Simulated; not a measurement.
**Li3O: before and after**

The calculation used DFT PBE, scalar-relativistic, plane waves, PAW. All cells share a 420 eV cutoff and Γ-centred k meshes spaced at most 0.3 Å⁻¹ (0.19 for metals, 2π included).

The start was the anti-BiF3 (D0_3) type (Fm-3m, No. 225), relaxed within its symmetry. A cell of 8 atoms (2 times the primitive one) was then disturbed at random, relaxed without symmetry and relaxed once more on a fine mesh. For metals, differences of a few meV/atom aren't resolved.

Before:

```cif
data_structure
_symmetry_space_group_name_H-M 'Fm-3m'
_symmetry_Int_Tables_number 225
_cell_length_a 5.6368
_cell_length_b 5.6368
_cell_length_c 5.6368
_cell_angle_alpha 90.000
_cell_angle_beta 90.000
_cell_angle_gamma 90.000
_cell_volume 179.10
loop_
_atom_site_label
_atom_site_type_symbol
_atom_site_symmetry_multiplicity
_atom_site_Wyckoff_symbol
_atom_site_fract_x
_atom_site_fract_y
_atom_site_fract_z
_atom_site_occupancy
Li1 Li 4 b 0.50000 0.00000 0.00000 1
Li2 Li 8 c 0.25000 0.75000 0.75000 1
O1 O 4 a 0.00000 0.00000 0.00000 1
```

After:

```
Li O
1.0
     2.37574   -2.37561    0.00000
     2.37574    2.37561    0.00000
    -2.31133    0.00000    7.26429
Li O
6 2
Direct
  0.90385 0.40413 0.81749
  0.24996 0.75004 0.50000
  0.40413 0.90385 0.81749
  0.59587 0.09615 0.18251
  0.09615 0.59587 0.18251
  0.75004 0.24996 0.50000
  0.82727 0.82727 0.65896
  0.17273 0.17273 0.34104
```

Is this a distortion of the same structure or a reconstruction, and what lowers the energy?

A reconstruction, from Fm-3m (No. 225) to C2/m (No. 12). Each Li has on average 6 Li contacts in place of 9.3, shorter on average (2.60 → 2.39 Å); Li–O bonds form, at 2.04 Å where the closest pair was 2.44 Å apart; the metal becomes a semiconductor on the mesh (0.96 eV).

What does it gain?

725 meV/atom, with the volume going from 11.19 to 10.25 Å³/atom. Against the elements the energy goes from -0.55 to -1.27 eV/atom.

Cost: 4 runs of about 12 core-minutes in all, on Intel Xeon 6975P-C (Granite Rapids) (shared hosts).